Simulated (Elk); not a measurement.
Structural energies of virtual metals along a row

Elk 11.2.3 (with local patches), all-electron APW+lo under LDA, scalar-relativistic bands without spin–orbit coupling, R·Kmax = 7.5, k spacing 0.17 Å⁻¹, smearing 0.05 to 0.08 eV. Each row is a metal of one kind of atom with the nuclear charge Z (fractional values are virtual atoms), in bcc, fcc and hcp (c/a = 1.62) at the volume given, which was set and not relaxed, so trends mix Z with V. N(EF) comes from the interpolated density of states. Spin is left out. Energies are extrapolated to zero smearing and carry up to 10 meV/atom of mesh noise.

```json
{"Z": "22.81", "V (Å³/atom)": "14.93", "fcc − bcc (meV/atom)": "?", "hcp − bcc (meV/atom)": "195", "N(EF) bcc (states/eV)": "2.14", "sphere radius (bohr)": "2.41"}
{"Z": "22.91", "V (Å³/atom)": "13.83", "fcc − bcc (meV/atom)": "?", "hcp − bcc (meV/atom)": "?", "N(EF) bcc (states/eV)": "1.97", "sphere radius (bohr)": "2.35"}
{"Z": "30.30", "V (Å³/atom)": "17.12", "fcc − bcc (meV/atom)": "-57", "hcp − bcc (meV/atom)": "-31", "N(EF) bcc (states/eV)": "0.36", "sphere radius (bohr)": "2.52"}
{"Z": "31.06", "V (Å³/atom)": "16.72", "fcc − bcc (meV/atom)": "-23", "hcp − bcc (meV/atom)": "-9", "N(EF) bcc (states/eV)": "0.39", "sphere radius (bohr)": "2.50"}
```

**Question.** What belongs in the row "22.91", column "hcp − bcc (meV/atom)"?

**Answer.** 258.

**Question.** What belongs in the row "22.91", column "fcc − bcc (meV/atom)"?

**Answer.** 223.

**Question.** Give the missing entry: row "22.81", column "fcc − bcc (meV/atom)".

**Answer.** 164.

Time and hardware: 12 timed runs behind this took 12 to 51 s of wall time each (median 21 s), on one thread of Arm Neoverse N1 or Arm Neoverse V2. Launch command: `OMP_NUM_THREADS=1 elk`. The hosts were shared, so the times are rough.
